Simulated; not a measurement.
A crystal relaxed with r2SCAN has space group P-43m (No. 215) and a = 5.136 Å.

| atom | site | x | y | z |
| --- | --- | --- | --- | --- |
| As | 1a | 0.0000 | 0.0000 | 0.0000 |
| Xx | 4e | 0.7604 | 0.7604 | 0.7604 |
| Sb | 3c | 0.5000 | 0.5000 | 0.0000 |

r2SCAN gives an indirect gap of 0.93 eV, from Γ to Γ–X (0.32 of the way from Γ); the least direct gap is 0.97 eV at Γ. The HSE06 gap is indirect, 1.33 eV (Γ to Γ–X (0.32 of the way from Γ)), below the direct gap of 1.36 eV at Γ. PBE gives an indirect gap of 0.81 eV, from Γ to Γ–X (0.33 of the way from Γ); the least direct gap is 0.85 eV at Γ. Meshes: r2SCAN 6×6×6, HSE06 4×4×4, PBE 6×6×6. r2SCAN's ε∞ is 10.7 in all directions.

Q: Which element is Xx?
A. Al
B. B
C. Ga
D. In

A: B. Xx is B: B4Sb3As as one 8-atom ordering (P-43m) on the zincblende lattice. As has 4 B at 2.13 Å; B has 1 As at 2.13 Å and 3 Sb at 2.26 Å; Sb has 4 B at 2.26 Å.

Values at 0 K without nuclear motion; spin polarisation is off, and the phase may be a hypothetical one.

No spin-orbit coupling is included; it can move band edges with weight on the heavy atoms by tenths of an eV.

Where an edge lies off the special points, it is a point of the mesh or the k point where a search put PBE's edge or least direct gap, reused for the other functionals, whose own edges may lie a little apart.

The meshes of the hybrids are coarse, so their gaps aren't converged to the digits shown.

Time and hardware: 7 timed runs behind this (inputs of 8 atoms) needed 2.3 to 39 s of wall time each (median 4.7 s), on 4 threads of AMD EPYC 9R45 (Zen 5). For example: PBE band structure, 2.3 s; r2SCAN single point, 2.8 s; r2SCAN relaxation, 4.4 s; PBE relaxation, 4.7 s; HSE06 single point, 39 s. The times give a sense of scale, and aren't a controlled comparison. The hosts were shared, so the times are rough. The program was a development build.
